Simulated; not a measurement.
input.yaml

```yaml
crystal:
  lattice:
    - [0.0, 3.0917923307, 3.0917923307]
    - [3.0917923307, 0.0, 3.0917923307]
    - [3.0917923307, 3.0917923307, 0.0]
  atoms:
    - { symbol: As, position: [0.125, 0.125, 0.125] }
    - { symbol: As, position: [0.875, 0.875, 0.875] }
hamiltonian:
  xc: rpbe
  pseudopotentials:
    kind: paw
    paw:
      As: "pseudopotentials/As.paw"
basis:
  ecutwfc: 420
  fft_grid_basis: typed
kpoints:
  mp_grid: { grid: [15, 15, 15], shift: [0, 0, 0] }
magnetization:
  spin_polarized: false
scf:
  occupations: { method: fermi_dirac, width: 0.1 }
output:
  write_density: true
  write_potential: true
  elf: true
  volumetric_format: npy
```

Terminal output

```
Engine: dft, aarch64-unknown-linux-gnu
Pseudopotentials: kind: paw
Pseudopotential: As, paw, valence charge 15, recommended cutoff 420 eV (normal) 
Functional definition: RPBE
  parameter kappa = 0.804
  parameter beta = 0.06672455060314922
  exchange = rpbe_x(kappa = kappa, mu = beta*pi^2/3)
  correlation = pbe_c(beta = beta)
Crystal: 2 atoms, lattice volume = 59.110 Å³
Basis set: ecut = 420 eV, 1139 PW (Γ)
Bands: 19, of which v1, the nominal top of the filled ones, is band 15 counted from 1 (14 counted from 0)
Symmetry: 48 space group operations
Space group: Fd-3m (ITA 227), of the structure as read, at distance tolerance 3.9e-5 Å
k-points: 120 of 3375
Non-local potential: As, projectors of the file, l = 0: 2, l = 1: 2, l = 2: 3, l = 3: 1
PAW form: soft (Blöchl's): semilocal exchange-correlation on the pseudo side does not see the compensation charge
PAW frozen core: As, regenerated for the run's functional, and the local potential with it (the file was generated under x = pbe(κ = 0.804, μ = 0.2195149727645171), c = pbe(β = 0.06672455060314922))
PAW one-centre angular grid: As, 590 points (default); XC on 64 Gauss nodes
Initial density: superposition of atomic densities (neutral atoms: chi_scale 0, normalization atom), corrected by the library's trained network
Initial wavefunctions: pseudopotential atomic-orbital guess
Functional: x = rpbe, c = pbe(β = 0.06672455060314922)
SCF iter   1: F=—  HF=-9723.414374 eV  |F-HF|=—  |Δ(HF+E_count)|=         —  Δρ=1.53e-3  dr2=1.37e-3  ethr=1.77e-3  ⟨swp⟩=5.3  Hψ=10532  notcnv=0
SCF iter   2: F=—  HF=-9723.414310 eV  |F-HF|=—  |Δ(HF+E_count)|=   6.38e-5  Δρ=1.03e-3  dr2=8.09e-4  ethr=4.55e-6  ⟨swp⟩=2.9  Hψ=5575  notcnv=0
SCF iter   3: F=—  HF=-9723.414754 eV  |F-HF|=—  |Δ(HF+E_count)|=   4.43e-4  Δρ=5.24e-4  dr2=3.35e-4  ethr=2.70e-6  ⟨swp⟩=1.9  Hψ=2518  notcnv=0
SCF iter   4: F=—  HF=-9723.415108 eV  |F-HF|=—  |Δ(HF+E_count)|=   3.55e-4  Δρ=2.05e-4  dr2=4.35e-5  ethr=1.12e-6  ⟨swp⟩=2.0  Hψ=2918  notcnv=0
SCF iter   5: F=—  HF=-9723.415208 eV  |F-HF|=—  |Δ(HF+E_count)|=   1.00e-4  Δρ=4.75e-5  dr2=2.09e-6  ethr=1.45e-7  ⟨swp⟩=3.0  Hψ=4218  notcnv=0
SCF iter   6: F=-9723.415216 eV  HF=-9723.415216 eV  |F-HF|=1.88e-7  |Δ(HF+E_count)|=   7.13e-6  Δρ=1.05e-5  dr2=4.83e-8  ethr=3.33e-10  ⟨swp⟩=2.2  Hψ=9251  notcnv=0
SCF 1 converged in 6 iterations: F = -9723.415216 eV  dr2 = 4.83e-8
SCF converged after 6 iterations
Free energy (F): -9723.415216 eV
Harris-Foulkes:  -9723.415216 eV  (|F-HF|=1.88e-7)
Internal energy: -9723.382604 eV  (E = F + TS)
E sigma→0 (E₀):  -9723.398910 eV
Entropy (-TS):   -0.032612 eV (-16.306 meV/atom)
Fermi energy:    6.666023 eV
--- Per-component energies (eV) ---
  E_band       = -579.037274
  E_kinetic    = 201.636089
  E_local      = -4090.839722  (includes V_loc(G=0)·N_el)
  E_nonlocal   = -1345.262398
  E_hartree    = 2169.672272
  E_xc         = -157.000201
  E_vxc        = -155.822604  (∫ρ·V_xc dr)
  E_paw        = -3678.680466  (= ΣΔE_a)
  E_vpaw       = 471.917424  (= ΣTr[D̂ρ^β])
  E_aug_tail   = 0.000016  (compensation charges beyond the density's cutoff)
  E_ewald      = -2822.439884
  E_core_change = -0.468310  (= ΣΔE_core)
  E_smearing   = -0.032612  (= −TS)
  E_closure    = 0.000000  (closes the sum)
  Σ components = -9723.415216   (vs F -9723.415216, Δ=0.00e0)
--- Band table (eV; the first three rows and the last of 120) ---
  k-point 0: bands = ["-29.3675", "-29.3675", "-29.3675", "-29.3564", "-29.3564", "-29.3157", "-29.3157", "-29.3103", "-29.3103", "-29.3103", "-6.7785", "0.4596", "4.5970", "4.5970", "4.5970", "7.2901", "7.2901", "7.2901", "11.6793"]
  k-point 1: bands = ["-29.3679", "-29.3679", "-29.3673", "-29.3558", "-29.3558", "-29.3165", "-29.3165", "-29.3105", "-29.3096", "-29.3096", "-6.7416", "0.2999", "4.5392", "4.5392", "4.6128", "7.3746", "7.3746", "7.3748", "11.8671"]
  k-point 2: bands = ["-29.3689", "-29.3689", "-29.3666", "-29.3544", "-29.3544", "-29.3181", "-29.3181", "-29.3112", "-29.3083", "-29.3083", "-6.6323", "-0.1215", "4.3925", "4.3925", "4.6041", "7.5927", "7.5927", "7.6692", "12.3589"]
  k-point 119: bands = ["-29.3776", "-29.3768", "-29.3467", "-29.3422", "-29.3377", "-29.3350", "-29.3325", "-29.3286", "-29.2997", "-29.2990", "-4.3729", "-3.9702", "2.2327", "2.5017", "7.2492", "7.8318", "9.7013", "9.8258", "13.4179"]
```

Time and hardware: the run behind this (2 atoms in its input) took 4.1 s of wall time on 2 threads (processor not recorded). The program was a development build.
